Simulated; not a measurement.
# GeF2: one crystal by all-electron and frozen-core methods, part 2 of 2

Does the method matter for GeF2? The same cell, functional and mesh are run with all-electron LAPW, PAW with frozen cores and all-electron PAW on datasets made for the crystal. The cell is first relaxed from a guess with PAW; it needn't be the stable phase of this composition.

DFT PBE; a cell built from a prototype (fluorite type), not taken from measurement. «Crystal datasets» are all-electron PAW datasets made for this crystal. Earlier steps stand in the parts before.

### 3 All-electron LAPW

Contents of input.yaml:

```yaml
crystal:
  lattice:
    - [0.0, 2.7703871397, 2.7703871397]
    - [2.7703871397, 0.0, 2.7703871397]
    - [2.7703871397, 2.7703871397, 0.0]
  atoms:
    - { symbol: Ge, position: [0.0, 0.0, 0.0] }
    - { symbol: F, position: [0.25, 0.25, 0.25] }
    - { symbol: F, position: [0.75, 0.75, 0.75] }
kpoints:
  mp_grid: { grid: [11, 11, 11] }
  band_path:
    path:
      - [0.0, 0.0, 0.0]
      - [0.5, 0.0, 0.5]
      - [0.625, 0.25, 0.625]
      - [0.375, 0.375, 0.75]
      - [0.0, 0.0, 0.0]
      - [0.5, 0.5, 0.5]
      - [0.5, 0.25, 0.75]
      - [0.5, 0.0, 0.5]
    npoints: 8
scf:
  occupations: { method: fermi_dirac, width: 0.03 }
hamiltonian:
  xc: pbe
  pseudopotentials: { kind: all_electron, lapw: { basis_error: 0.0005 } }
output:
  forces: true
  stress: true
  eigenvalues: true
  populations: true
  dos: { projected: true, de: 0.2, e_range: [-14, 8] }
```

Run with:

```console
dft run input.yaml --threads 1 --pin off --max-ram 3072MiB --backend cpu --events-out ev --progress --plain --runs-dir out
```

Log:

```text
Ge: projections on atomic orbitals take those of the free atom 1s2 2s2 2p6 3s2 3p6 3d10 4s2 4p2, of charge +0.00 (hamiltonian.pseudopotentials.projection_atoms)
F: projections on atomic orbitals take those of the free atom 1s2 2s2 2p5, of charge +0.00 (hamiltonian.pseudopotentials.projection_atoms)
LAPW: plane waves up to 8.914 Å⁻¹, error target 5.0e-4 eV per atom; small_component_spin mean_spin; F in spheres of 1.113 Å, 7 of its electrons in bands, Dirac shells []; Ge in spheres of 1.286 Å, 22 of its electrons in bands, Dirac shells []
Engine: dft
Pseudopotentials: kind: all_electron
Pseudopotential: Ge, LAPW, valence charge 22, Koelling and Harmon's equation, gaussian nucleus
Pseudopotential: F, LAPW, valence charge 7, Koelling and Harmon's equation, gaussian nucleus
Functional definition: PBE
  parameter kappa = 0.804
  parameter beta = 0.06672455060314922
  exchange = pbe_x(kappa = kappa, mu = beta*pi^2/3)
  correlation = pbe_c(beta = beta)
Crystal: 3 atoms, lattice volume = 42.526 Å³
Basis set: ecut = 302.715774458656 eV, 531 PW (Γ), exchange–correlation at level 2
Bands: 22, of which v1, the nominal top of the filled ones, is band 18 counted from 1 (17 counted from 0)
Symmetry: 48 space group operations
Space group: Fm-3m (ITA 225), of the structure as read, at distance tolerance 3.5e-5 Å
k-points: 56 of 1331
Non-local potential: Ge, projectors of the file, none
Non-local potential: F, projectors of the file, none
Initial density: superposition of atomic densities (chi_scale 0.1, normalization cell, long waves kept (reshape's long-wave potential 0.02 eV rms))
Initial wavefunctions: plane waves of lowest kinetic energy (no species holds an atomic orbital)
Functional: x = pbe(κ = 0.804, μ = 0.2195149727645171), c = pbe(β = 0.06672455060314922)
iter 1 solved again at ethr=5.49e-3 eV; its pass at ethr=1.00e-1 eV (dr2=1.97e0 eV) is discarded
SCF iter   1: F=—  HF=-62555.728927 eV  |F-HF|=—  |Δ(HF+E_count)|=         —  Δρ=5.85e-2  dr2=1.97e0  ethr=5.49e-3  ⟨swp⟩=2.0  Hψ=7779  notcnv=0
preconditioner: auto → none  [insulator: Δε(μ)=4.769 eV  Ē_g=20.645 eV  σ=0.030 eV  W_gap=1.00  n_scr=14 (ndim 8)  ℏωp=30.1 eV  f_vac=0.107  D(μ)=0.00/eV (n_scr^D=0)  ε∞_Penn≈3.1]
iter 2 solved again at ethr=2.32e-4 eV; its pass at ethr=5.48e-3 eV (dr2=8.36e-2 eV) is discarded
SCF iter   2: F=—  HF=-62554.570945 eV  |F-HF|=—  |Δ(HF+E_count)|=    1.16e0  Δρ=1.41e-2  dr2=8.36e-2  ethr=2.32e-4  ⟨swp⟩=2.0  Hψ=6658  notcnv=0
SCF iter   3: F=—  HF=-62554.054214 eV  |F-HF|=—  |Δ(HF+E_count)|=   5.17e-1  Δρ=1.16e-2  dr2=7.92e-2  ethr=2.32e-4  ⟨swp⟩=3.0  Hψ=4278  notcnv=0
SCF iter   4: F=—  HF=-62554.047831 eV  |F-HF|=—  |Δ(HF+E_count)|=   6.38e-3  Δρ=2.15e-3  dr2=2.93e-3  ethr=2.20e-4  ⟨swp⟩=3.0  Hψ=3808  notcnv=0
SCF iter   5: F=—  HF=-62554.044508 eV  |F-HF|=—  |Δ(HF+E_count)|=   3.32e-3  Δρ=1.28e-3  dr2=1.04e-3  ethr=8.14e-6  ⟨swp⟩=2.0  Hψ=3541  notcnv=0
SCF iter   6: F=—  HF=-62554.043736 eV  |F-HF|=—  |Δ(HF+E_count)|=   7.72e-4  Δρ=7.12e-4  dr2=3.05e-4  ethr=2.90e-6  ⟨swp⟩=2.9  Hψ=3846  notcnv=0
SCF iter   7: F=—  HF=-62554.043577 eV  |F-HF|=—  |Δ(HF+E_count)|=   1.59e-4  Δρ=2.12e-4  dr2=2.70e-5  ethr=8.47e-7  ⟨swp⟩=2.0  Hψ=3528  notcnv=0
SCF iter   8: F=—  HF=-62554.043562 eV  |F-HF|=—  |Δ(HF+E_count)|=   1.53e-5  Δρ=3.43e-5  dr2=6.99e-7  ethr=7.50e-8  ⟨swp⟩=2.0  Hψ=3528  notcnv=0
SCF iter   9: F=-62554.043561 eV  HF=-62554.043561 eV  |F-HF|=7.88e-9  |Δ(HF+E_count)|=   3.58e-7  Δρ=2.84e-6  dr2=4.71e-9  ethr=1.94e-9  ⟨swp⟩=2.0  Hψ=3528  notcnv=0
SCF 1 converged in 9 iterations: F = -62554.043561 eV  dr2 = 4.71e-9
NSCF: frozen V_eff on 57 k-points
SCF converged after 9 iterations
Free energy (F): -62554.043561 eV
Harris-Foulkes:  -62554.043561 eV  (|F-HF|=7.88e-9)
Internal energy: -62554.043561 eV  (E = F + TS)
E sigma→0 (E₀):  -62554.043561 eV
Fermi energy:    6.987752 eV
--- Per-component energies (eV) ---
  E_band       = -1163.767340
  E_kinetic    = 63747.531452
  E_xc         = -2733.978356
  E_electrostatic = -123567.596657  (all electrons and nuclei)
  E_smearing   = -0.000000  (= −TS)
  E_closure    = 0.000000  (closes the sum)
  E_atoms      = -62540.164013  (free atoms, spherical and without spin; not in F)
  Σ components = -62554.043561   (vs F -62554.043561, Δ=0.00e0)
  Basis errors (estimates in eV, not in F): energy 2.0e-4 per atom: plane waves 1.9e-4 (1.0e-4 summed), levels above the bands 6.0e-172, relativity 6.8e-9, radial functions 9.1e-6, core shells 2.0e-8; eigenvalues (radial functions only) 2.1e-6; not estimated: angular momenta, meshes, grids; target (lapw.basis_error) 5.0e-4; muffin-tin radii F 1.113 Å, Ge 1.286 Å
--- Forces (eV/Å), atoms counted from 1 ---
  atom   1  Ge    -0.00000000     0.00000000    -0.00000000
  atom   2  F      0.00000000     0.00000000    -0.00000000
  atom   3  F      0.00000000     0.00000000    -0.00000000
  max |Σ_I F_I| component: 1.85e-17 eV/Å
--- Stress (GPa, compression-positive) ---
        0.022415      -0.000000      -0.000000
       -0.000000       0.022415       0.000000
       -0.000000       0.000000       0.022415
  P = ⅓ Tr σ = 0.0224 GPa (0.224 kbar)
--- Band table (eV; the first three rows and the last of 56) ---
  k-point 0: bands = ["-157.4080", "-104.5414", "-104.5414", "-104.5414", "-18.2757", "-18.2757", "-18.2757", "-18.2750", "-18.2750", "-16.8303", "-15.8472", "0.5141", "1.6674", "1.6674", "1.6674", "2.6569", "2.6569", "2.6569", "10.5567", "10.5567", "10.5567", "16.3124"]
  k-point 1: bands = ["-157.4080", "-104.5414", "-104.5414", "-104.5414", "-18.2797", "-18.2755", "-18.2755", "-18.2748", "-18.2748", "-16.8063", "-15.8573", "0.2591", "1.6126", "1.6648", "1.6648", "2.6241", "2.6241", "2.9899", "10.4098", "10.6337", "10.6337", "16.6810"]
  k-point 2: bands = ["-157.4080", "-104.5414", "-104.5414", "-104.5414", "-18.2908", "-18.2758", "-18.2758", "-18.2735", "-18.2735", "-16.7354", "-15.8902", "-0.2559", "1.5371", "1.6616", "1.6616", "2.5333", "2.5333", "3.6366", "10.1313", "10.8430", "10.8430", "17.4985"]
  k-point 55: bands = ["-157.4080", "-104.5414", "-104.5414", "-104.5414", "-18.3161", "-18.3052", "-18.2767", "-18.2735", "-18.2664", "-16.2284", "-16.1845", "-1.9986", "0.3415", "1.4943", "1.8594", "3.1245", "3.1985", "4.9990", "10.3369", "10.7270", "12.0650", "14.8701"]
--- Löwdin populations: 3 sites ---
  site symbol       q [e]
     0     Ge     30.9971
     1      F      9.4656
     2      F      9.4656
  spilling = 0.001431 (of n_electrons = 50.000000)
```

It took 21 s on 1 thread, shared host.

Read from it: pressure 0.02 GPa; gap 3.81 eV, indirect from L to X.

At the corners of the path (eV, zero at the valence-band top):

| point | band 15 | band 16 | band 17 | band 18 | band 19 | band 20 | band 21 |
| --- | --- | --- | --- | --- | --- | --- | --- |
| Γ | -3.38 | -2.39 | -2.39 | -2.39 | 5.51 | 5.51 | 5.51 |
| X | -1.95 | -1.95 | -1.76 | -0.32 | 3.81 | 7.12 | 7.12 |
| U | -2.54 | -2.18 | -1.82 | -0.09 | 4.76 | 6.27 | 6.97 |
| K | -2.54 | -2.18 | -1.82 | -0.09 | 4.76 | 6.27 | 6.97 |
| Γ | -3.38 | -2.39 | -2.39 | -2.39 | 5.51 | 5.51 | 5.51 |
| L | -3.32 | -2.87 | -2.87 | 0.00 | 4.90 | 6.53 | 6.53 |
| W | -3.36 | -1.87 | -1.84 | -0.04 | 5.48 | 5.48 | 7.04 |
| X | -1.95 | -1.95 | -1.76 | -0.32 | 3.81 | 7.12 | 7.12 |

States per cell, counted by energy window (eV from the valence-band top, on a grid of 0.20 eV):

| from | to | total | F 2p | Ge 4p | Ge 4s |
| --- | --- | --- | --- | --- | --- |
| -8 | -7 | 0.35 | 0.15 | 0.00 | 0.20 |
| -7 | -6 | 1.40 | 0.53 | 0.00 | 0.83 |
| -6 | -5 | 0.23 | 0.06 | 0.00 | 0.16 |
| -5 | -4 | 1.90 | 1.54 | 0.33 | 0.01 |
| -4 | -3 | 3.27 | 2.85 | 0.37 | 0.01 |
| -3 | -2 | 4.29 | 4.15 | 0.10 | 0.01 |
| -2 | -1 | 0.76 | 0.71 | 0.01 | 0.04 |
| -1 | 0 | 1.79 | 1.10 | 0.01 | 0.65 |
| 0 | 1 | 0.00 | 0.00 | 0.00 | 0.00 |
| 1 | 2 | 0.00 | 0.00 | 0.00 | 0.00 |
| 2 | 3 | 0.00 | 0.00 | 0.00 | 0.00 |
| 3 | 4 | 0.06 | 0.00 | 0.05 | 0.00 |
| 4 | 5 | 1.47 | 0.16 | 1.14 | 0.04 |
| 5 | 6 | 1.17 | 0.16 | 0.95 | 0.00 |
| 6 | 7 | 3.24 | 0.49 | 2.69 | 0.00 |
| 7 | 8 | 0.07 | 0.01 | 0.05 | 0.00 |

### 4 PAW with frozen cores

input.yaml: that of step 3 with these lines changed.

```diff
@@ -26,3 +26,3 @@
   xc: pbe
-  pseudopotentials: { kind: all_electron, lapw: { basis_error: 0.0005 } }
+  pseudopotentials: { kind: paw }
 output:
@@ -31,3 +31,9 @@
   eigenvalues: true
+  efg: { contact_densities: true }
   populations: true
+  bader: true
   dos: { projected: true, de: 0.2, e_range: [-14, 8] }
+  write_density: true
+  write_potential: true
+  elf: true
+  volumetric_format: npy
```

Run with:

```console
dft run input.yaml --threads 1 --pin off --max-ram 3072MiB --backend cpu --events-out ev --progress --plain --runs-dir out
```

Log (excerpt; [...] marks lines left out):

```text
[...]
Pseudopotentials: kind: paw
Pseudopotential: Ge, paw, valence charge 14, recommended cutoff 420 eV (normal)
Pseudopotential: F, paw, valence charge 7, recommended cutoff 420 eV (normal)
Functional definition: PBE
[...]
Crystal: 3 atoms, lattice volume = 42.526 Å³
Basis set: ecut = 420 eV, 869 PW (Γ), exchange–correlation on 54×54×54 points (8 copies of the dense FFT grid, shifted against one another)
Bands: 18, of which v1, the nominal top of the filled ones, is band 14 counted from 1 (13 counted from 0)
Symmetry: 48 space group operations
Space group: Fm-3m (ITA 225), of the structure as read, at distance tolerance 3.5e-5 Å
k-points: 56 of 1331
[...]
SCF iter   1: F=—  HF=-5911.875881 eV  |F-HF|=—  |Δ(HF+E_count)|=         —  Δρ=2.91e-3  dr2=3.35e-3  ethr=1.77e-3  ⟨swp⟩=5.7  Hψ=4593  notcnv=0
[...]
  atom   2  F  V_zz =    +0.000000   η = 0.0000   by run symmetry: forbidden
            electrostatic potential = -737.320411 V   contact ρ = 3129.248946 e/Å³
  atom   3  F  V_zz =    +0.000000   η = 0.0000   by run symmetry: forbidden
            electrostatic potential = -737.320411 V   contact ρ = 3129.248946 e/Å³
--- Band table (eV; the first three rows and the last of 56) ---
  k-point 0: bands = ["-19.0186", "-19.0186", "-19.0186", "-19.0175", "-19.0175", "-17.5835", "-16.6010", "-0.2362", "0.9142", "0.9142", "0.9142", "1.9034", "1.9034", "1.9034", "9.8041", "9.8041", "9.8041", "15.5591"]
[...]
--- Löwdin populations: 3 sites ---
  site symbol       q [e]
     0     Ge     12.9842
     1      F      7.4735
     2      F      7.4735
  spilling = 0.002454 (of n_electrons = 28.000000)
--- Bader charges: 3 sites ---
  site symbol  charge [e]  shift [e]
     0     Ge      1.5279     0.0004
     1      F     -0.7640     0.0002
     2      F     -0.7640     0.0002
  estimated error of the sums over rays = 2.1e-4 e
```

Run time: 16 s. Hardware: 1 thread, shared host.

Result: pressure 0.00 GPa; gap 3.81 eV, indirect from L to X.

| atom | Bader charge (e) | basin volume (Å³) |
| --- | --- | --- |
| Ge1 | +1.53 | 14.53 |
| F2 | -0.76 | 13.88 |

The fields are shown in the conventional cell of this run's space group, carried over from its grid by interpolation.

Density in a lattice plane of the grid's cell (edges 5.54 and 5.54 Å, at 0.250 of the third edge), which holds F.

Ten even steps from ' ' (0.07 e/Å³) to '@' (14.02 e/Å³):
```
                                                
                                                
          ..::..                  ..::..        
        ::==**==::              ::==**==::      
        --##@@##--              --##@@##--      
        ::==**==::              ::==**==::      
          ..::..                  ..::..        
                                                
                                                
                                                
                                                
                                                
          ..::..                  ..::..        
        ::==**==::              ::==**==::      
        --##@@##--              --##@@##--      
        ::==**==::              ::==**==::      
          ..::..                  ..::..        
                                                
                                                
                                                
```
Columns run along the first of these edges and rows up along the second, over one cell in 24 and 20 even steps from the bottom left corner. Atoms in the plane (fractional): F at (0.25, 0.25), F at (0.75, 0.75), F at (0.25, 0.75), F at (0.75, 0.25).

ELF in the same plane.

Ten even steps from '0' (0.03) to '9' (0.80):
```
100011211000100011211000
001357875310001357875310
003699999630003699999630
015899899851015899899851
016997579961016997579961
015899899851015899899851
003699999630003699999630
001357875310001357875310
100011211000100011211000
110000000001110000000001
100011211000100011211000
001357875310001357875310
003699999630003699999630
015899899851015899899851
016997579961016997579961
015899899851015899899851
003699999630003699999630
001357875310001357875310
100011211000100011211000
110000000001110000000001
```
Columns run along the first of these edges and rows up along the second, over one cell in 24 and 20 even steps from the bottom left corner. Atoms in the plane (fractional): F at (0.25, 0.25), F at (0.75, 0.75), F at (0.25, 0.75), F at (0.75, 0.25).

Both are smooth fields of the valence electrons: close to the nuclei they are not physical.

The highest ELF values outside the cores: 0.81 in the shell around F, 0.6 Å from F; 0.46 in the shell around Ge, 0.8 Å from Ge.

### 5 All-electron PAW on datasets made for the crystal

input.yaml: that of step 4 with these lines changed.

```diff
@@ -26,3 +26,3 @@
   xc: pbe
-  pseudopotentials: { kind: paw }
+  pseudopotentials: { kind: all_electron, datasets: crystal }
 output:
@@ -32,8 +32 @@
   efg: { contact_densities: true }
-  populations: true
-  bader: true
-  dos: { projected: true, de: 0.2, e_range: [-14, 8] }
-  write_density: true
-  write_potential: true
-  elf: true
-  volumetric_format: npy
```

Run with:

```console
dft run input.yaml --threads 1 --pin off --max-ram 3072MiB --backend cpu --events-out ev --progress --plain --runs-dir out
```

Log (excerpt; [...] marks lines left out):

```text
[...]
Pseudopotentials: kind: all_electron
Pseudopotential: Ge, paw, valence charge 14, recommended cutoff 300 eV (normal), Koelling and Harmon's equation, gaussian nucleus
Pseudopotential: F, paw, valence charge 7, recommended cutoff 300 eV (normal), Koelling and Harmon's equation, gaussian nucleus
Functional definition: PBE
[...]
Crystal: 3 atoms, lattice volume = 42.526 Å³
Basis set: ecut = 300 eV, 531 PW (Γ), exchange–correlation on 48×48×48 points (8 copies of the dense FFT grid, shifted against one another)
Bands: 18, of which v1, the nominal top of the filled ones, is band 14 counted from 1 (13 counted from 0)
Symmetry: 48 space group operations
Space group: Fm-3m (ITA 225), of the structure as read, at distance tolerance 3.5e-5 Å
k-points: 56 of 1331
[...]
--- Stress (GPa, compression-positive) ---
        0.024094      -0.000000       0.000000
        0.000000       0.024094       0.000000
        0.000000      -0.000000       0.024094
  P = ⅓ Tr σ = 0.0241 GPa (0.241 kbar)
--- PAW observables at the nuclei: V_zz in 10²¹ V/m², potentials from the cell's mean, atoms counted from 1 ---
  atom   1  Ge V_zz =    +0.000000   η = 0.0000   by run symmetry: forbidden
            electrostatic potential = -4317.861843 V   contact ρ = 210414.696947 e/Å³
  atom   2  F  V_zz =    -0.000000   η = 0.0000   by run symmetry: forbidden
            electrostatic potential = -737.326083 V   contact ρ = 3130.244079 e/Å³
  atom   3  F  V_zz =    -0.000000   η = 0.0000   by run symmetry: forbidden
            electrostatic potential = -737.326083 V   contact ρ = 3130.244079 e/Å³
--- Band table (eV; the first three rows and the last of 56) ---
  k-point 0: bands = ["-18.2757", "-18.2757", "-18.2757", "-18.2750", "-18.2750", "-16.8303", "-15.8472", "0.5141", "1.6674", "1.6674", "1.6674", "2.6570", "2.6570", "2.6570", "10.5567", "10.5567"]
[...]
```

Run time: 11 s. Hardware: 1 thread, shared host.

Result: pressure 0.02 GPa; gap 3.81 eV, indirect from L to X.

| atom | contact density (e/Å³) |
| --- | --- |
| Ge1 | 210414.7 |
| F2 | 3130.244 |

### 6 Comparison

Highest filled and lowest empty level at the labelled points (eV from each run's valence-band top):

| point | LAPW top | LAPW bottom | PAW top | PAW bottom | crystal datasets top | crystal datasets bottom |
| --- | --- | --- | --- | --- | --- | --- |
| Γ | -2.39 | 5.51 | -2.39 | 5.51 | -2.39 | 5.51 |
| X | -0.32 | 3.81 | -0.32 | 3.81 | -0.32 | 3.81 |
| U | -0.09 | 4.76 | -0.09 | 4.76 | -0.09 | 4.76 |
| K | -0.09 | 4.76 | -0.09 | 4.76 | -0.09 | 4.76 |
| Γ | -2.39 | 5.51 | -2.39 | 5.51 | -2.39 | 5.51 |
| L | 0.00 | 4.90 | 0.00 | 4.90 | 0.00 | 4.90 |
| W | -0.04 | 5.48 | -0.04 | 5.48 | -0.04 | 5.48 |
| X | -0.32 | 3.81 | -0.32 | 3.81 | -0.32 | 3.81 |

| method | pressure (GPa) | gap (eV) | SCF cycles, all passes |
| --- | --- | --- | --- |
| LAPW | 0.02 | 3.81 | 9 |
| PAW | 0.00 | 3.81 | 6 |
| crystal datasets | 0.02 | 3.81 | 12 |

### 7 Summary of results

This closing draws on all 2 parts.

```
           quantity                                           value
           pressure  LAPW 0.02, PAW 0.00, crystal datasets 0.02 GPa
         gap (LAPW)                   3.81 eV, indirect from L to X
Bader charges (PAW)                           Ge1 +1.53, F2 -0.76 e
  highest ELF (PAW)                             0.81, 0.59 Å from F
```

In words: The pressure is within half a GPa of zero, so the volume is close to equilibrium at this level. A gap opens: 3.81 eV, indirect from L to X. It is the Kohn-Sham gap of a semilocal functional, which mostly lies below the gap found in experiment. F 2p states make 62 % of the projected weight in the top eV of the valence band. The projection holds only the free atom's occupied shells (Ge 4s, Ge 4p, F 2s, F 2p in this range). PAW lies -0.02 GPa from LAPW in pressure and less than 0.01 eV in the gap.
